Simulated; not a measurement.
## InGa3N4 (ordering on zincblende) by several functionals

All numbers come from an electronic-structure code. The cell comes from a prototype generator: it can be a known phase or a hypothetical one. No magnetic order is allowed.

InGa3N4, ordered on the zincblende lattice (P-43m) with 8 atoms a cell, relaxed with r2SCAN. Space group P-43m (No. 215), cubic; conventional cell a = 4.623 Å, 12.35 Å³ an atom. Ga has 4 N at 1.97 Å; N has 3 Ga at 1.97 Å and 1 In at 2.12 Å; In has 4 N at 2.12 Å.

```
Ga N In
1.0
     4.62301    0.00000    0.00000
     0.00000    4.62301    0.00000
     0.00000    0.00000    4.62301
Ga N In
3 4 1
Cartesian
  2.3115 0.0000 0.0000
  0.0000 2.3115 0.0000
  0.0000 0.0000 2.3115
  3.5343 1.0887 1.0887
  1.0887 3.5343 1.0887
  1.0887 1.0887 3.5343
  3.5343 3.5343 3.5343
  2.3115 2.3115 2.3115
```

Relaxed lattice by functional, symmetry kept:

| functional | k mesh | a (Å) | volume (Å³/atom) |
| --- | --- | --- | --- |
| PBE | 6×6×6 | 4.673 | 12.76 |
| r2SCAN | 6×6×6 | 4.623 | 12.35 |

Gaps on the r2SCAN cell, each the least over its mesh and the special points:
```csv
level,k mesh,gap (eV),kind,edges,least direct gap (eV),rough cost
PBE,6×6×6,1.01,direct,Γ,1.01,10 core-seconds
PBE+SOC,6×6×6,1.00,direct,Γ,1.00,40 core-seconds
r2SCAN,6×6×6,1.37,direct,Γ,1.37,11 core-seconds
HSE06,4×4×4,2.14,direct,Γ,2.14,2.1 core-minutes
PBE0,4×4×4,2.81,direct,Γ,2.81,110 core-seconds
```
PBE, PBE+SOC: smearing of 0.02 eV; the others have fixed occupations.
Wave cutoffs: 420 eV, 500 eV (r2SCAN).
Costs come from shared machines and give only the order; PBE's includes the band path. The runs had 4 threads of Intel(R) Xeon(R) 6975P-C (Granite Rapids) (shared host).

The HSE06 gap is direct at Γ: 2.14 eV. Spin-orbit coupling changes the PBE gap by -0.007 eV, to 1.00 eV; at Γ the threefold valence level splits into a fourfold and a twofold level 0.026 eV apart, the fourfold one on top.

r2SCAN covers 31 % of the step from PBE to HSE06, while HSE06 needs about 11 times r2SCAN's rough cost (on a coarser mesh). For gaps to 0.1 eV, spin-orbit coupling (up to 0.01 eV here) can be left out. Among these functionals the gap stays direct.

r2SCAN (ground state on 4×4×4): The electronic dielectric tensor ε∞ is 6.16 in all directions. Born charges, averaged over directions: Ga +2.73, N -2.75, In +2.79 e.

Only the levels marked +SOC include spin-orbit coupling.
